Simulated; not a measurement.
## Structure search for Mo2H3

These are results of DFT PBE, scalar-relativistic, plane waves, PAW, not measurements. All cells share a 420 eV cutoff and Γ-centred k meshes spaced at most about 0.3 Å⁻¹ (about 0.25 or finer for metals, 2π included). No spin polarisation.

Energies over the elements count from the elements' standard structures at the same level (H₂ as a molecule), with no fitted energy shifts.

These are static total energies at zero pressure. The comparison covers the computed candidates alone. Weakly bound directions are ill-defined at this level, which has no dispersion term (R-3m), and this can change margins and order among such cells. With hydrogen, zero-point motion can shift formation energies by some tens of meV/atom.

Invented guesses were relaxed alike, and ends that match in structure were merged. ΔE counts from the first row. Coordination counts H atoms around Mo (those within 1.25 times the shortest such distance or 1.15 times the sum of covalent radii; a plus sign parts nearer from farther groups; the shortest distance is added where it is long for a bond; a slash parts the counts of unlike sites). The ends were matched against large subsets of the Crystallography Open Database and the Materials Project, so a missing match doesn't prove that a structure is unreported.

| # | reached from | type and space group | atoms | Å³/atom | coordination | ΔE (meV/atom) | gap on mesh (eV) | in databases | checks |
| --- | --- | --- | --- | --- | --- | --- | --- | --- | --- |
| 1 | Dy2O3 type (P-3m1) | La2O3 (A sesquioxide), P-3m1 (No. 164) | 5 | 7.8 | Mo 7 | 0 | 0.00 | no match | no imaginary mode on a 3×3×2 q mesh |
| 2 | tetradymite type (R-3m) | tetradymite, R-3m (No. 166) | 5 | 9.8 | Mo 6 | 124 | 0.00 | no match | - |
| 3 | Mg2C3 type (C2/m) | C2/m (No. 12) | 5 | 7.8 | Mo 5 | 212 | 0.00 | no match | - |
| 4 | Ni3Se2 type (R32) | R32 (No. 155) | 5 | 8.0 | Mo 6 | 294 | 0.00 | no match | - |
| 5 | Tl2F3 type (Pm-3m) | Pm-3m (No. 221) | 5 | 8.3 | Mo 6/12 | 511 | 0.00 | no match | - |
| 6 | random cell | P6/mmm (No. 191) | 5 | 8.3 | Mo 6 | 804 | 0.00 | no match | - |
| 7 | Zr3Cd2 type (Pmmm), changed on relaxing | P4/mmm (No. 123) | 5 | 10.7 | Mo 4/8+8 from 3.0 Å | 1228 | 0.00 | no match | - |

The lowest: Space group P-3m1 (No. 164), trigonal, a = 3.025 Å, c = 4.917 Å. H on a site of symmetry 3m has 4 Mo at 1.91–1.94 Å and 3 H at 2.10 Å; H on a site of symmetry -3m is surrounded by 6 Mo at 2.07 Å; around Mo lie 4 H at 1.91–1.94 Å, 3 H at 2.07 Å and 3 Mo at 2.82 Å. Its energy over the elements is 0.00 eV/atom. The formation energy is too near zero to say whether this cell lies below the elements. An observed structure of this formula, if there is one, may be missing.

```
H Mo
1.0
     3.02510    0.00000    0.00000
    -1.51255    2.61981    0.00000
     0.00000    0.00000    4.91700
H Mo
3 2
Direct
  0.66667 0.33333 0.38114
  0.33333 0.66667 0.61886
  0.00000 0.00000 0.00000
  0.66667 0.33333 0.77471
  0.33333 0.66667 0.22529
```

The second: Space group R-3m (No. 166), trigonal, a = 2.904 Å, c = 20.214 Å. Around H on a site of symmetry -3m lie 6 Mo at 2.01 Å; H on a site of symmetry 3m has 3 Mo at 1.95 Å; around Mo lie 6 H at 1.95–2.01 Å and 9 Mo at 2.78–2.90 Å. Counting H atoms around Mo, the first has Mo 7 and the second has Mo 6. Shaken at random and relaxed again, row 1 came back. Cells without such a test can be saddle points. Some types were kept out of the candidates beforehand, so the set may lack a known form.
